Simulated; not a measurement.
Method: DFT PBE, scalar-relativistic, plane waves, PAW. Settings: cutoff 420 eV, Γ-centred meshes spaced at most about 0.3 Å⁻¹, and about 0.25 Å⁻¹ or finer for metals (2π included), Gaussian smearing. No spin polarisation.

Temperature and zero-point effects are left out.

Question: Order these relaxed structures of Si2Sn3 by energy, lowest first, with the energy over the lowest of them.
A.

```
Si Sn
1.0
     7.77424    0.00000    0.00000
     0.00000    7.77424    0.00000
     0.00000    0.00000    3.83620
Si Sn
4 6
Direct
  0.38539 0.88539 0.00000
  0.61461 0.11461 0.00000
  0.11461 0.38539 0.00000
  0.88539 0.61461 0.00000
  0.17269 0.67269 0.50000
  0.82731 0.32731 0.50000
  0.32731 0.17269 0.50000
  0.67269 0.82731 0.50000
  0.00000 0.00000 0.00000
  0.50000 0.50000 0.00000
```

B.

```
Si Sn
1.0
    -1.69859    1.69859   10.72986
     1.69859   -1.69859   10.72986
     1.69859    1.69859  -10.72986
Si Sn
2 3
Direct
  0.26185 0.26185 0.00000
  0.73815 0.73815 0.00000
  0.00000 0.00000 0.00000
  0.38811 0.38811 0.00000
  0.61189 0.61189 0.00000
```

C.

```
Si Sn
1.0
     4.02988    0.00000    0.00000
     0.00000    4.02988    0.00000
     0.00000    0.00000    7.59218
Si Sn
2 3
Direct
  0.50000 0.00000 0.27629
  0.00000 0.50000 0.72371
  0.00000 0.00000 0.00000
  0.50000 0.00000 0.65358
  0.00000 0.50000 0.34642
```

Answer: B (0 meV/atom), C (60 meV/atom), A (73 meV/atom). Forms: B I4/mmm; C P-4m2; A P4/mbm. Counting Si atoms around Sn (those within 1.25 times the shortest such distance or 1.15 times the sum of covalent radii, 1.27 where that leaves under three; a plus sign parts nearer from farther groups; the shortest distance is added where it exceeds 1.18 times the sum of covalent radii; a slash parts the counts of unlike sites): B has Sn 1/10+8 from 5.6 Å; C has Sn 4/5; A has Sn 4 from 3.1 Å/6 from 3.0 Å. All come from invented guesses. The lowest form computed isn't among them: it has Si and Sn ordered on diamond sites, space group R-3m (No. 166), 29.6 Å³/atom and lies 93 meV/atom below the best shown. Even the lowest of the cells shown lies +0.25 eV/atom against the elements.

The k mesh leaves some 4 meV/atom of noise in the energy of each metallic cell. Cells relaxed within their symmetry can be saddle points. Some candidate types were left out of the draw beforehand, so a known form may be missing.
